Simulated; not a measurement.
# SnSb2Te4: the cost of one run

Program: an electronic-structure code. Level of theory: DFT LDA, scalar-relativistic, plane waves, PAW. These are calculated values, not measurements.

## 1. The starting structure

The structure is trigonal, space group R-3m (No. 166). Conventional cell: a = 4.310 Å, b = 4.310 Å, c = 41.700 Å, α = 90.00°, β = 90.00°, γ = 120.00°. Sn (site symmetry -3m) is surrounded by 6 Te at 3.23 Å. Around Sb (site symmetry 3m) lie 6 Te at 3.18 to 3.23 Å. Around Te (site symmetry 3m) lie 3 Te at 3.03 Å and 3 Sb at 3.18 Å. Te (site symmetry 3m) has 3 Sn at 3.23 Å and 3 Sb at 3.23 Å as nearest neighbours.

Coordinates:

```
Sn Sb Te
1.0
     2.15500    1.24419   13.90000
    -2.15500    1.24419   13.90000
     0.00000   -2.48838   13.90000
Sn Sb Te
1 2 4
Cartesian
  0.0000 0.0000 0.0000
  0.0000 0.0000 18.0144
  0.0000 0.0000 23.6856
  0.0000 0.0000 6.0882
  0.0000 0.0000 35.6118
  0.0000 0.0000 11.8428
  0.0000 0.0000 29.8572
```

The structure rests on an entry of the Crystallography Open Database; cell or positions may have been set otherwise for this series.

## 2. Relaxing cell and atoms: SnSb2Te4, no spin

The input, input.yaml:

```yaml
crystal:
  lattice:
    - [2.155, 1.2441898301, 13.9]
    - [-2.155, 1.2441898301, 13.9]
    - [0.0, -2.4883796602, 13.9]
  atoms:
    - { symbol: Sn, position: [0.0, 0.0, 0.0] }
    - { symbol: Sb, position: [0.432, 0.432, 0.432] }
    - { symbol: Sb, position: [0.568, 0.568, 0.568] }
    - { symbol: Te, position: [0.146, 0.146, 0.146] }
    - { symbol: Te, position: [0.854, 0.854, 0.854] }
    - { symbol: Te, position: [0.284, 0.284, 0.284] }
    - { symbol: Te, position: [0.716, 0.716, 0.716] }
scf:
  occupations: { method: gaussian, width: 0.03 }
output:
  forces: true
  stress: true
  eigenvalues: true
hamiltonian:
  xc: lda
kpoints:
  mp_grid: { grid: [8, 8, 8] }
relax:
  f_tol: 0.001
  max_steps: 60
  cell: { stress_tol: 0.02, p_target: 0 }
```

Command:

```bash
$ dft run input.yaml --threads 4 --pin off --max-ram 16384MiB --backend cpu --events-out ev --progress --plain --runs-dir out
```

What time and memory should one allow on 4 threads of Arm Neoverse V2, shared host?

About 2.6 min, with a peak of 1.1 GiB.
